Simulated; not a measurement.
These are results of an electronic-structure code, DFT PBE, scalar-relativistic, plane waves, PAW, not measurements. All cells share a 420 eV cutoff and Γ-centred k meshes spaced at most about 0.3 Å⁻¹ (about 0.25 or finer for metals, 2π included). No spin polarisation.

Each guess is relaxed in cell and atoms at zero pressure, on a coarse mesh first where it starts far from rest and then on a converged one. The steps can't lower the symmetry of the start, but it can rise. Energies are static (0 K, no zero-point motion).

Two unrelaxed guesses for LiSb₂P₂:

A.

```xyz
5
Lattice="3.8239 0.0000 0.0000 0.0000 3.8239 0.0000 0.0000 0.0000 5.8699" Properties=species:S:1:pos:R:3 pbc="T T T"
Li    0.0000    0.0000    5.1628
Sb    0.0000    1.9120    1.4844
Sb    1.9120    0.0000    1.4844
P     0.0000    0.0000    2.9688
P     1.9120    1.9120    0.0000
```

B.

```xyz
5
Lattice="4.4221 0.0000 0.0000 -2.2111 3.8297 0.0000 0.0000 0.0000 7.5999" Properties=species:S:1:pos:R:3 pbc="T T T"
Li    0.0000    0.0000    0.0000
Sb    0.0000    2.5531    1.9925
Sb    2.2111    1.2765    5.6074
P     0.0000    2.5531    4.7826
P     2.2111    1.2765    2.8173
```

**Question.** Where do they end, and which end is lower?

**Answer.** B ends lower, by 55 meV/atom. A: P4mm at 17.2 Å³/atom → P4mm at 27.2 Å³/atom; B: P-3m1 at 25.7 Å³/atom → P-3m1 at 23.0 Å³/atom. The shortest distance is 2.45 Å (Li–P) in the end of A and 2.78 Å (Sb–P) in the end of B. End of A. Conventional cell: a = 5.212 Å, c = 5.007 Å. Li has 2 P at 2.45–2.56 Å; around Sb lie 4 P at 2.70–2.74 Å; P on its first site has 2 Li at 2.45–2.56 Å and 4 Sb at 2.70 Å; 1 more site not described. End of B. Conventional cell: a = 4.849 Å, c = 5.647 Å. Li has 6 P at 3.10 Å and 6 Sb at 3.16 Å; around Sb lie 5 P at 2.78–2.86 Å and 3 Li at 3.16 Å; P is surrounded by 5 Sb at 2.78–2.86 Å and 3 Li at 3.10 Å.

Ends held by symmetry can be saddle points. Even the lowest of the cells shown lies +0.08 eV/atom against the elements. Spin–orbit coupling, which can matter for Sb, is left out. In P-3m1, P4mm an odd number of electrons in the primitive cell allows no gap without spin; a larger cell or a magnetic state could open one. Some structure types and database cells were kept out of the candidates from the start, so a known form may be missing.
